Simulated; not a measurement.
## zincblende-structured ZrAs: a workflow

The computed numbers are results of r²SCAN, scalar-relativistic (no spin polarisation) in a plane-wave PAW code at 500 eV, 10×10×10 k-mesh, Gaussian smearing of 0.05 eV; PAW files: the program's generated set soft_2.

This is a trial structure; measured cells of the compound in the Crystallography Open Database are in space group P63/mmc.

The start:

```cif
data_structure
_symmetry_space_group_name_H-M 'P 1'
_symmetry_Int_Tables_number 1
_cell_length_a 4.2213
_cell_length_b 4.2213
_cell_length_c 4.2213
_cell_angle_alpha 60.000
_cell_angle_beta 60.000
_cell_angle_gamma 60.000
_cell_volume 53.19
loop_
_atom_site_label
_atom_site_type_symbol
_atom_site_fract_x
_atom_site_fract_y
_atom_site_fract_z
_atom_site_occupancy
Zr1 Zr 0.00000 0.00000 0.00000 1
As1 As 0.25000 0.25000 0.25000 1
```

The steps in volume:

| run | level | k-mesh | kind | V (Å³/atom) | P (GPa) | E − E(final) (meV/atom) | gap on the mesh (eV) |
| --- | --- | --- | --- | --- | --- | --- | --- |
| 1 | PBE, 420 eV | 6×6×6 | fixed cell | 26.59 | 3.6 | – | metal |
| 2 | PBE, 420 eV | 6×6×6 | fixed cell | 27.23 | 1.6 | – | metal |
| 3 | PBE, 420 eV | 6×6×6 | fixed cell | 27.80 | 0.0 | – | metal |
| 4 | r²SCAN | 10×10×10 | fixed cell | 27.80 | -0.8 | 0.7 | metal |
| 5 | r²SCAN | 10×10×10 | fixed cell | 27.64 | -0.4 | 0.2 | metal |
| 6 | r²SCAN | 10×10×10 | fixed cell | 27.51 | 0.0 | 0.0 | metal |

The cell is relaxed to zero pressure at this level.

The final structure (symmetry read at 0.01 Å). The structure is cubic, space group F-43m (No. 216). The conventional cell has a = 6.037 Å, b = 6.037 Å, c = 6.037 Å, α = 90.00°, β = 90.00°, γ = 90.00°. Zr (site symmetry -43m) is surrounded by 4 As at 2.61 Å. As (site symmetry -43m) has 4 Zr at 2.61 Å as nearest neighbours. (Neighbours are counted to 15 % beyond the shortest distance.)

At the final geometry the gap, band path included, is zero (metallic). The equation of state gives B0 = 80 GPa and B0′ = 4.0. The runs in the table took roughly 0.7 core-minutes.

**Why it comes out so.**

The calculation's cell holds 27 valence electrons, an odd number. Without magnetic order each band takes two, so one stays part-filled and the crystal must be a metal. (Only strong correlation, outside this picture, could make a Mott insulator of it.) A formal count (Zr⁴⁺, As³⁻) leaves 1 electron a formula unit beyond the anions' closed shells. It goes into the bands above the anion p states, which fits the metal found.

Spin polarisation wasn't tried.
